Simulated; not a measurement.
A single-point run of the program (plane waves, PAW) on an ordered 4-atom cell of Cd2SeS on the zincblende lattice (R3m), with the lines that name the functional removed. The cell was relaxed with r2SCAN and then strained (epitaxial +1.12 % in the xy plane, free normal strain -0.97 %), with the atoms relaxed again with r2SCAN; k points keep the names of the unstrained zone.

```yaml
crystal:
  lattice:
    - [2.14636, 1.23920, 6.87509]
    - [-2.14636, 1.23920, 6.87509]
    - [0.00000, -2.47840, 6.87509]
  atoms:
    - { symbol: S, position: [0.99862, 0.99862, 0.99862] }
    - { symbol: Se, position: [0.50009, 0.50009, 0.50009] }
    - { symbol: Cd, position: [0.62906, 0.62906, 0.62906] }
    - { symbol: Cd, position: [0.12223, 0.12223, 0.12223] }
```

```
scf.n_extra_bands = 5 over 31 filled bands (N_el = 62.0): the run solves 36 bands
Crystal: 4 atoms, lattice volume = 109.717 Å³
Basis set: ecut = 420 eV, 2135 PW (Γ), FFT grids on a1−a3, a2−a3, a3
Symmetry: 6 space group operations
Space group: R3m (ITA 160)
k-points: 65 of 512 (time reversal used)
preconditioner: auto → Resta (q_TF=auto, 2.481 Å⁻¹)  ε∞=4.7  [insulator: Δε(μ)=0.675 eV  σ=0.020 eV  ℏωp=21.3 eV]
SCF converged after 7 iterations
Free energy (F): -22882.584573 eV
Fermi energy:    7.138206 eV
--- Forces (eV/Å), atoms counted from 1 ---
  atom   1  S       0.00000      0.00000    -0.00505
  atom   2  Se      0.00000      0.00000      0.00740
  atom   3  Cd      0.00000      0.00000      0.01485
  atom   4  Cd      0.00000      0.00000    -0.01720
--- Stress (GPa, compression-positive) ---
        0.404990       0.000000       0.000000
        0.000000       0.404990       0.000000
        0.000000       0.000000       1.378747
  P = ⅓ Tr σ = 0.7296 GPa (7.296 kbar)
--- Band table (eV; the first three rows and the last of 65) ---
  k-point 0: bands = […, 2.5740, 5.8679, 5.8679, 6.7227, 6.7806, 6.7806, 7.4722, 9.2726, 12.8581, 12.8581, …]
  k-point 1: bands = […, 2.6809, 5.3034, 5.7513, 5.8328, 6.5807, 6.5958, 8.3900, 9.8870, 12.5182, 12.7576, …]
  k-point 2: bands = […, 2.9081, 4.3928, 4.7049, 5.4920, 6.1640, 6.1877, 9.4678, 10.6791, 12.0367, 12.3781, …]
  k-point 64: bands = […, 4.1797, 4.3573, 6.0192, 6.0192, 6.5813, 6.5813, 8.9758, 9.2471, 12.5672, 13.0943, …]
```

bands.tsv, columns around the gap (it counts bands from 0):
```tsv
# k_distance	band_26	band_27	band_28	band_29	band_30	band_31	band_32	band_33	band_34
# fermi_ev = 7.138206
# [0, 0, 0] at k_distance = 0.000000
# [-0.5, -0.5, -0.5] at k_distance = 0.456953
# [-0.5, -0.1874398193, -0.8125601807] at k_distance = 1.371931
# [-0.1874398193, 0.1874398193, -0.5] at k_distance = 1.694261
# [0, 0, -0.5] at k_distance = 2.242966
# [0, 0.3437199096, -0.3437199096] at k_distance = 2.769274
# [-0.3437199096, 0, -0.6562800904] at k_distance = 3.078428
# [-0.5, 0, -0.5] at k_distance = 3.535917
# levels_relative_to = fermi_ev
0.000	-1.270	-1.270	-0.416	-0.358	-0.358	0.334	2.134	5.720	5.720
0.457	-2.781	-1.119	-1.119	-0.557	-0.557	1.838	2.109	5.429	5.956
1.372	-4.199	-2.830	-2.528	-1.787	-1.574	3.774	3.808	4.719	5.345
1.694	-4.199	-2.830	-2.528	-1.787	-1.574	3.774	3.808	4.719	5.345
2.243	-4.092	-2.350	-2.178	-1.967	-1.472	3.278	3.583	4.791	5.019
2.769	-4.177	-2.924	-2.489	-1.822	-1.582	3.722	4.000	4.805	5.332
3.078	-4.177	-2.924	-2.489	-1.822	-1.582	3.722	4.000	4.805	5.332
3.536	-4.273	-2.274	-2.129	-1.096	-1.070	2.236	2.948	3.583	6.307
```
In order the rows are Γ, T, H₂, H₀, L, S₀, S₂, F.

Q: Which functional gave these numbers?
A. r2SCAN
B. PBE
C. LDA
D. PBE0

A: B. PBE. There is no exchange loop, so no exact exchange. The PBE gap is direct at Γ: 0.69 eV. Within one family of functionals the choice rests on the size of the gap and stress, not on a line of the log.

No spin polarisation. The prototype was imposed, so other structures may be more stable.

Spin-orbit coupling is left out.

Timing: the PBE single point behind this (4 atoms in its input) took 7.6 s of wall time on 4 threads (processor not recorded). The program was a development build.
